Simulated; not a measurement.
**Cu5SnO2: from a guess to a relaxed structure**

Method: DFT PBE, scalar-relativistic, plane waves, PAW. Cutoff 420 eV, Gaussian smearing, Γ-centred meshes. Cell and atoms relax first on a coarse mesh, the cell is then made exact in the group found at 0.06 to 0.08 Å, and last on a converged mesh; the steps can't lower the symmetry of their start. Collinear spin, starting moments Cu 1.0 (×5) μB; the moments died out early, so the last step has no spin.

This trial cell of Cu5SnO2 was written down by chemical analogy (I4/mmm, No. 139). Its size is a guess.

```
CELL_PARAMETERS angstrom
-1.87500 1.87500 7.45000
1.87500 -1.87500 7.45000
1.87500 1.87500 -7.45000
ATOMIC_POSITIONS crystal
Cu 0.62200 0.12200 0.50000
Cu 0.12200 0.62200 0.50000
Cu 0.37800 0.87800 0.50000
Cu 0.87800 0.37800 0.50000
Cu 0.50000 0.50000 0.00000
Sn 0.00000 0.00000 0.00000
O 0.18000 0.18000 0.00000
O 0.82000 0.82000 0.00000
```

The zero of energy is the elements' standard structures at the same level (O₂ as a molecule); no fitted shifts are applied. The references include grey tin.

Question: What does it relax into?

Answer: The symmetry stays I4/mmm (No. 139). The volume per atom grows by 5.3 %, from 13.1 to 13.8 Å³. The shortest distance goes from 2.06 Å (Cu–O) to 1.97 Å (Cu–O). Conventional cell: a = 3.792 Å, c = 15.340 Å. Cu on a site of symmetry 2mm has 2 O at 1.97 Å, 4 Cu at 2.68 Å, 2 Cu at 2.93 Å and 2 Sn at 2.93 Å; around Cu on a site of symmetry 4/mmm lie 4 Sn at 2.68 Å and 8 Cu at 2.93 Å; Sn is surrounded by 4 Cu at 2.68 Å, 2 O at 2.76 Å and 8 Cu at 2.93 Å; around O lie 4 Cu at 1.97 Å and 1 Sn at 2.76 Å.

```yaml
crystal:
  lattice:
    - [-1.89585, 1.89585, 7.67025]
    - [1.89585, -1.89585, 7.67025]
    - [1.89585, 1.89585, -7.67025]
  atoms:
    - { symbol: Cu, position: [0.64604, 0.14604, 0.50000] }
    - { symbol: Cu, position: [0.14604, 0.64604, 0.50000] }
    - { symbol: Cu, position: [0.35396, 0.85396, 0.50000] }
    - { symbol: Cu, position: [0.85396, 0.35396, 0.50000] }
    - { symbol: Cu, position: [0.50000, 0.50000, 0.00000] }
    - { symbol: Sn, position: [0.00000, 0.00000, 0.00000] }
    - { symbol: O, position: [0.18020, 0.18020, 0.00000] }
    - { symbol: O, position: [0.81980, 0.81980, 0.00000] }
```

Question: How does it come out in energy, and is it a metal?

Answer: The formation energy is −0.10 eV/atom. The gap on the 12×12×12 mesh of the 8-atom cell is 0 eV (a metal).

The last run used Gaussian smearing of 0.10 eV. An odd number of electrons in the primitive cell allows no gap without spin; a larger cell or a magnetic state could open one. No Hubbard U is applied to the 3d shell of Cu. A structure relaxed within its symmetry needn't be a true minimum. Another cell of the same search, in P-3m1, lies 88 meV/atom lower, so this cell isn't the stable form at this level.

Cost: 3 of the runs behind this (PBE cell relaxation; inputs of 8 atoms) took 3.2 to 9.6 min of wall time each, on one thread of Intel Xeon Platinum 8488C (Sapphire Rapids). Launch command: `dft run input.yaml --threads 1 --pin off --max-ram 2560MiB --backend cpu --events-out ev --progress --plain --runs-dir out`. The hosts were shared with other jobs. The program was a development build.
